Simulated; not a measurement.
What DFT gives for ZrIr

```xyz
2
Lattice="3.1104 0.0000 0.0000 0.0000 3.1104 0.0000 0.0000 0.0000 3.1104" Properties=species:S:1:pos:R:3 pbc="T T T"
Ir    1.5552    1.5552    1.5552
Zr    0.0000    0.0000    0.0000
```

Level: PBE, no spin polarisation; 420 eV; 11×11×11 Γ-centred mesh; fermi-dirac occupations (width 0.1 eV); the program, fixed geometry.

- Charges: Bader charges in e: Zr +1.48, Ir -1.48. In the mean Zr gives up most and Ir takes most.
- Stress: The pressure is 51.1 GPa (compression positive), so with the atoms held at these fractions the cell would first expand.
- Formation energy: -0.37 eV an atom against the elements' usual phases (free molecules for gases, crystals otherwise, with no correction for O₂ or N₂), so it is bound against them; other compounds may still compete. Relaxing would lower it.
- Contacts: Ir–Zr at 2.69 Å: least valence density 0.38 e/Å³ and ELF 0.22 there. Ir–Ir at 3.11 Å: least valence density 0.30 e/Å³ and ELF 0.36 there. Zr–Zr at 3.11 Å: least valence density 0.20 e/Å³ and ELF 0.17 there. These are pseudo-fields; inside the PAW spheres they differ from the all-electron ones.
- Electronic structure: It is a metal, with about 1.9 states/eV a cell as the mean within 0.25 eV of the Fermi level, mostly Ir d (47 %) and Zr d (41 %).

Origin: a known structure type with other elements, at an estimated volume, so it need not be a known compound. Caveats: atoms or cell far from equilibrium.

The run behind this (2 atoms in its input) took 15 s of wall time on one thread (processor not recorded). The program was a development build.
